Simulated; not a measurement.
**InTe₄W: competing structures**

Level of theory: DFT PBE, scalar-relativistic, plane waves, PAW. Settings: cutoff 420 eV, Γ-centred meshes spaced at most about 0.3 Å⁻¹, and about 0.25 Å⁻¹ or finer for metals (2π included), Gaussian smearing. No spin polarisation.

Formation energies are uncorrected and refer to the elements' standard structures at the same level.

All energies are static (0 K, no zero-point motion). The comparison covers the computed candidates alone. For metals, differences of a few meV/atom aren't resolved. No dispersion correction is applied, so the spacing and binding between layers, chains or molecules are poorly described (P4/mmm at 29.1 Å³/atom), and this can change margins and order among such cells. These runs have no spin–orbit coupling, which can matter for Te and W. The reference form of Te is held partly by dispersion forces, which this level lacks.

Invented guesses were relaxed alike, and ends that match in structure were merged. ΔE counts from the first row. Coordination counts Te atoms around In and W (those within 1.25 times the shortest such distance or 1.15 times the sum of covalent radii, 1.27 where that leaves under three; a plus sign parts nearer from farther groups; the shortest distance is added where it exceeds 1.18 times the sum of covalent radii). The ends were matched against large subsets of the Crystallography Open Database and the Materials Project, so a missing match doesn't prove that a structure is unreported.

| # | reached from | type and space group | atoms | Å³/atom | coordination | ΔE (meV/atom) | gap on mesh (eV) | in databases |
| --- | --- | --- | --- | --- | --- | --- | --- | --- |
| 1 | Hf4AgPd type (P4/mmm) | P4/mmm (No. 123) | 6 | 29.1 | In 8 from 3.6 Å, W 8 | 0 | 0.00 | no match |
| 2 | NaHoF4 type (P4/mmm) | P4/mmm (No. 123) | 6 | 29.0 | In 8, W 8 | 131 | 0.00 | no match |
| 3 | TbAlNi4 type (P-6m2) | P-6m2 (No. 187) | 6 | 37.8 | In 15 from 4.7 Å, W 6 | 237 | 0.00 | no match |
| 4 | TbNdCo4 type (F-43m) | F-43m (No. 216) | 6 | 28.0 | In 12 from 3.6 Å, W 12 from 3.6 Å | 1241 | 0.00 | no match |
| 5 | random cell | P4/mmm (No. 123) | 6 | 38.1 | In 8 from 3.3 Å, W 8+16 from 4.7 Å | 1246 | 0.00 | no match |

The lowest: Space group P4/mmm (No. 123), tetragonal, a = 3.260 Å, c = 16.406 Å. In is surrounded by 4 In at 3.26 Å and 8 Te at 3.60 Å; Te on its first site has 4 Te at 3.26 Å and 4 In at 3.60 Å; around Te on its second site lie 4 W at 2.86 Å and 5 Te at 3.26–3.40 Å; W has 8 Te at 2.86 Å and 4 W at 3.26 Å. Its energy over the elements is +0.11 eV/atom. A positive value: parting into the elements would lower its energy. An observed structure of this formula, if there is one, may be missing.

```cif
data_structure
_symmetry_space_group_name_H-M 'P4/mmm'
_symmetry_Int_Tables_number 123
_cell_length_a 3.2598
_cell_length_b 3.2598
_cell_length_c 16.4058
_cell_angle_alpha 90.000
_cell_angle_beta 90.000
_cell_angle_gamma 90.000
_cell_volume 174.33
loop_
_atom_site_label
_atom_site_type_symbol
_atom_site_symmetry_multiplicity
_atom_site_Wyckoff_symbol
_atom_site_fract_x
_atom_site_fract_y
_atom_site_fract_z
_atom_site_occupancy
In1 In 1 a 0.00000 0.00000 0.00000 1
Te1 Te 2 h 0.50000 0.50000 0.16895 1
Te2 Te 2 g 0.00000 0.00000 0.60369 1
W1 W 1 d 0.50000 0.50000 0.50000 1
```

The second: Space group P4/mmm (No. 123), tetragonal, a = 4.764 Å, c = 7.673 Å. In is surrounded by 8 Te at 3.25 Å; around Te lie 2 W at 2.88 Å, 5 Te at 3.24–3.37 Å and 2 In at 3.25 Å; around W lie 8 Te at 2.88 Å. Counting Te atoms around In and W, the first has In 8 from 3.6 Å, W 8 and the second has In 8, W 8. Cells relaxed within their symmetry can be saddle points. Some candidate types were left out of the draw beforehand, so a known form may be missing.
